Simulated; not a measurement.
# A strain series on CaS (CsCl type): uniaxial along x, other directions held

CaS built on the CsCl prototype, relaxed with r2SCAN in a PAW code, then strained (uniaxial along x, other directions held; changes of length per length, axes as in the cell below) with the atoms relaxed again within the symmetry that is left. It is cubic, Pm-3m (No. 221); a = 3.477 Å in the conventional setting, 21.02 Å³ an atom. Around Ca lie 8 S at 3.01 Å; around S lie 8 Ca at 3.01 Å. No spin polarisation. The prototype was imposed, so other structures may be more stable.

```yaml
crystal:
  lattice:
    - [3.47687, 0.00000, 0.00000]
    - [0.00000, 3.47687, 0.00000]
    - [0.00000, 0.00000, 3.47687]
  atoms:
    - { symbol: Ca, position: [0.00000, 0.00000, 0.00000] }
    - { symbol: S, position: [0.50000, 0.50000, 0.50000] }
```

Gaps are the least over each mesh (PBE 8×8×8, r2SCAN 8×8×8, HSE06 6×6×6 when unstrained) and the special points, which keep their unstrained names; stress is the change from the unstrained cell, compression positive.

| strain (%) | gap, PBE (eV) | gap, r2SCAN (eV) | gap, HSE06 (eV) | edges, HSE06 | stress along the strain, r2SCAN (GPa) | energy rise, r2SCAN (meV/atom) |
| --- | --- | --- | --- | --- | --- | --- |
| -5.21 | 0.727 | 1.149 | 1.642 | M | +11.65 | 37.9 |
| -3.71 | 0.916 | 1.346 | 1.833 | M | +8.00 | 18.7 |
| 0.0 | 1.337 | 1.785 | 2.258 | M | 0.00 | 0.0 |
| +5.78 | 1.104 | 1.542 | 2.009 | M | -10.06 | 40.1 |

Between zero and the nearest strains the slope of the HSE06 gap against strain is +0.115 eV per percent for negative and -0.043 for positive strain; it falls either way, as happens when edge states split or other valleys take over.

The meshes of the hybrids are coarse, so their gaps aren't converged to the digits shown.

Run times: 15 timed runs behind this (inputs of 2 atoms) took 0.69 to 56 s of wall time each (median 2.5 s), on 2 to 4 threads of AMD EPYC 7R43 (Zen 3), where recorded. Of these: PBE single point (3 runs), 0.69 to 1.8 s each on 4 threads; PBE band structure, 0.93 s on 2 threads; PBE relaxation, 1.5 s on 2 threads; r2SCAN single point (4 runs), 1.6 to 4 s each on 2 to 4 threads; r2SCAN relaxation, 4.8 s on 2 threads; HSE06 single point (4 runs), 14 to 56 s each on 2 to 4 threads. This isn't a like-for-like benchmark. Some hosts were shared, and the program was a development build.
